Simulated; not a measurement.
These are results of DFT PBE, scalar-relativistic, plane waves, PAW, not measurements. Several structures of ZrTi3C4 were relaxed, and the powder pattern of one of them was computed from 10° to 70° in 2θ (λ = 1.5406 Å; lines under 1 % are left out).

Cu Kα1 powder pattern (kinematic, no thermal factors).
```tsv
2θ (°)	relative intensity
17.30	20
20.01	8
28.37	4
28.43	4
33.42	10
33.49	5
34.96	76
35.01	76
40.60	100
40.66	50
44.45	5
44.48	3
45.66	4
50.33	2
50.36	2
53.60	2
53.65	2
53.66	1
58.70	15
58.82	60
58.83	15
61.69	2
61.79	2
61.81	2
69.30	1
```

Question: Which structure gives it?
1.

```cif
data_structure
_symmetry_space_group_name_H-M 'I4/mmm'
_symmetry_Int_Tables_number 139
_cell_length_a 4.4485
_cell_length_b 4.4485
_cell_length_c 8.8582
_cell_angle_alpha 90.000
_cell_angle_beta 90.000
_cell_angle_gamma 90.000
_cell_volume 175.30
loop_
_atom_site_label
_atom_site_type_symbol
_atom_site_symmetry_multiplicity
_atom_site_Wyckoff_symbol
_atom_site_fract_x
_atom_site_fract_y
_atom_site_fract_z
_atom_site_occupancy
Zr1 Zr 2 b 0.50000 0.50000 0.00000 1
Ti1 Ti 2 a 0.00000 0.00000 0.00000 1
Ti2 Ti 4 d 0.00000 0.50000 0.25000 1
C1 C 4 e 0.00000 0.00000 0.24394 1
C2 C 4 c 0.50000 0.00000 0.00000 1
```

2.

```cif
data_structure
_symmetry_space_group_name_H-M 'Pm-3m'
_symmetry_Int_Tables_number 221
_cell_length_a 4.4441
_cell_length_b 4.4441
_cell_length_c 4.4441
_cell_angle_alpha 90.000
_cell_angle_beta 90.000
_cell_angle_gamma 90.000
_cell_volume 87.77
loop_
_atom_site_label
_atom_site_type_symbol
_atom_site_symmetry_multiplicity
_atom_site_Wyckoff_symbol
_atom_site_fract_x
_atom_site_fract_y
_atom_site_fract_z
_atom_site_occupancy
Zr1 Zr 1 b 0.50000 0.50000 0.50000 1
Ti1 Ti 3 d 0.00000 0.00000 0.50000 1
C1 C 3 c 0.50000 0.50000 0.00000 1
C2 C 1 a 0.00000 0.00000 0.00000 1
```

3.

```cif
data_structure
_symmetry_space_group_name_H-M 'Cmmm'
_symmetry_Int_Tables_number 65
_cell_length_a 6.2732
_cell_length_b 8.8675
_cell_length_c 3.1431
_cell_angle_alpha 90.000
_cell_angle_beta 90.000
_cell_angle_gamma 90.000
_cell_volume 174.85
loop_
_atom_site_label
_atom_site_type_symbol
_atom_site_symmetry_multiplicity
_atom_site_Wyckoff_symbol
_atom_site_fract_x
_atom_site_fract_y
_atom_site_fract_z
_atom_site_occupancy
Zr1 Zr 2 b 0.50000 0.00000 0.00000 1
Ti1 Ti 2 a 0.00000 0.00000 0.00000 1
Ti2 Ti 4 f 0.25000 0.25000 0.50000 1
C1 C 4 i 0.50000 0.74442 0.00000 1
C2 C 4 h 0.76136 0.00000 0.50000 1
```

Answer: 3. Its strongest line, at 2θ = 40.60°, has d = λ/(2 sin θ) = 2.220 Å and is the (2 0 1) reflection of the conventional Cmmm cell with a = 6.273 Å, b = 8.867 Å, c = 3.143 Å. The others have their strongest lines at 35.0° (1); 34.9° (2).

The cells needn't be stable.
